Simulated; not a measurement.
# Sb: forces and stress of a distorted cell

This is elemental Sb in the ReO3 structure, strained and with atoms displaced.

Level of theory: PBE (full-potential LAPW, scalar-relativistic, point nucleus). k-points 2×2×2 (half-step shift), Fermi–Dirac smearing of 0.15 eV. The mesh is coarse, so the numbers hold for this sampling and aren't converged over the zone. In metals such a mesh can move stress, forces and moments by their own size. Spin-restricted. Atoms are numbered as listed.

```
Sb
1.0
     6.30838   -0.21691   -0.01057
    -0.21691    6.09116   -0.07032
    -0.01057   -0.07032    6.17934
Sb
4
Direct
  0.17409 0.77629 0.61904
  0.70440 0.77242 0.62767
  0.20624 0.27352 0.62192
  0.17278 0.77795 0.08881
```

Forces in eV/Å:
```
Sb1   0.453 -0.102 -0.512
Sb2  -0.073 -0.003  0.296
Sb3  -0.141  0.061  0.316
Sb4  -0.239  0.044 -0.100
```

Stress tensor (GPa, compression positive):
```
-4.67 -0.04 -0.16
-0.04 -3.46  0.02
-0.16  0.02 -3.59
```

| Item | Value |
| --- | --- |
| All-electron E − TS, for this scheme | -705489.909 eV |
| Pressure | -3.90 GPa |
| Largest force | 0.691 eV/Å |

## Sb, all-electron reference calculation

System: elemental Sb in the ReO3 structure, strained and with atoms displaced.

Same method, mesh 2×2×2 with shift 0.5, 0.5, 0.5. Spin-restricted.

```
CELL_PARAMETERS angstrom
5.15794 -0.08224 0.18558
-0.08224 5.38573 -0.07562
0.18558 -0.07562 5.19683
ATOMIC_POSITIONS crystal
Sb 0.59186 0.60923 0.55364
Sb 0.10818 0.58739 0.45933
Sb 0.62291 0.04649 0.51758
Sb 0.60650 0.54371 0.00990
```

```json
{"atom": "Sb1", "Fx (eV/Å)": "0.347", "Fy (eV/Å)": "-6.060", "Fz (eV/Å)": "-3.546"}
{"atom": "Sb2", "Fx (eV/Å)": "-1.157", "Fy (eV/Å)": "0.275", "Fz (eV/Å)": "-1.326"}
{"atom": "Sb3", "Fx (eV/Å)": "0.502", "Fy (eV/Å)": "6.541", "Fz (eV/Å)": "-0.636"}
{"atom": "Sb4", "Fx (eV/Å)": "0.309", "Fy (eV/Å)": "-0.756", "Fz (eV/Å)": "5.508"}
```

Stress tensor (GPa, compression positive):
```
16.07  0.94  1.94
 0.94 16.84 -4.28
 1.94 -4.28 19.85
```

* All-electron E − TS, for this scheme: -705487.977 eV
* Pressure: 17.59 GPa
* Largest force: 7.029 eV/Å
